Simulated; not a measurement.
# A series in volume ratio on LaC2

All results are calculated. Plane-wave density functional theory, PAW datasets, Gaussian smearing 0.05 eV: equation of state, the given zero-pressure cell scaled in volume with shape and atoms relaxed.

The cell before it is scaled or strained (space group I4/mmm, No. 139):
```
CELL_PARAMETERS angstrom
-1.95870 1.95870 3.26890
1.95870 -1.95870 3.26890
1.95870 1.95870 -3.26890
ATOMIC_POSITIONS crystal
La 0.00000 0.00000 0.00000
C 0.40060 0.40060 0.00000
C 0.59940 0.59940 0.00000
```

Settings of every row: functional RPBE; exact exchange fraction 0; fraction rule fixed; exchange screening 0 Å⁻¹; dispersion D4; spin treatment none; moment partition spheres; spin axis none; wave cutoff 420 eV; k mesh 8x8x8.

Atom hubbard u: 0 on all atoms.

Limits: no spin-orbit coupling, which matters for these elements.

```csv
row,volume ratio,V (Å³/atom),energy above given cell (meV per atom),pressure (GPa)
1,0.96,16.052,8.08,4.03
2,0.98,16.387,1.95,1.9
3,1,16.721,0,0.01
4,1.02,17.055,?,?
5,1.04,17.39,6.93,-3.19
```

Question: what energy above given cell and pressure should row 4 give?

Worked fit of energy above given cell. Take u = (V_r/V)^(2/3) − 1 with V_r = 16.554 Å³ an atom, which is twice the finite (Eulerian) strain; such expansions in the strain, on which the Birch-Murnaghan equation of state is built, carry the rest volume and the bulk modulus. The shown rows have u = 0.02074, 0.00678, -0.00667, -0.03231. Least squares give energy above given cell = 0.486 + 144.93 × u + 10659.7 × u² meV per atom; a straight line predicts inner rows, each left out in turn, worse (root mean square 4.7 against 0.017 meV per atom). The rows lie off it by 0.00, -0.01, 0.01, 0.00. Its lowest point lies at u = -0.0068, or V = 16.72 Å³ an atom, and the curvature there gives the bulk modulus with shape and atoms relaxed, B = (4/9)(1 + u)² E″(u)/V = 89.5 GPa. The withheld row has u = -0.01968, so the fit gives 0.486 + 144.93 × (-0.01968) + 10659.7 × (-0.01968)² = 1.76 meV per atom.

The calculation gave 1.79 meV per atom. The fit lies 0.03 meV per atom (1.7 % of the value, 0.37 % of the column's range) below it; its largest miss of a shown row is 0.01 meV per atom.

Worked fit of pressure. Take u = (V_r/V)^(2/3) − 1 with V_r = 16.554 Å³ an atom, which is twice the finite (Eulerian) strain; such expansions in the strain, on which the Birch-Murnaghan equation of state is built, carry the rest volume and the bulk modulus. The shown rows have u = 0.02074, 0.00678, -0.00667, -0.03231. Least squares give pressure = 0.929 + 140.87 × u + 414.9 × u² GPa; a straight line predicts inner rows, each left out in turn, worse (root mean square 0.18 against 0.006 GPa). All shown rows lie on it to the printed digit. The pressure vanishes at u = -0.0067, or V = 16.72 Å³ an atom, and there the bulk modulus with shape and atoms relaxed is B = −V dP/dV = (2/3)(1 + u) dP/du = 89.6 GPa. The withheld row has u = -0.01968, so the fit gives 0.929 + 140.87 × (-0.01968) + 414.9 × (-0.01968)² = -1.68 GPa.

The calculation gave -1.69 GPa. The fit lies 0.01 GPa (0.14 % of the column's range) above it, one unit of the last digit.

Cost: 5 of the runs behind this (inputs of 3 atoms) needed 3.5 to 4 s of wall time each (median 3.6 s), on 4 threads of Arm Neoverse V2. Launch command: `dft run input.yaml --threads 4 --pin off --max-ram 6144MiB --backend cpu --events-out ev --progress --plain --runs-dir out`. The hosts were shared, and the program was a development build.
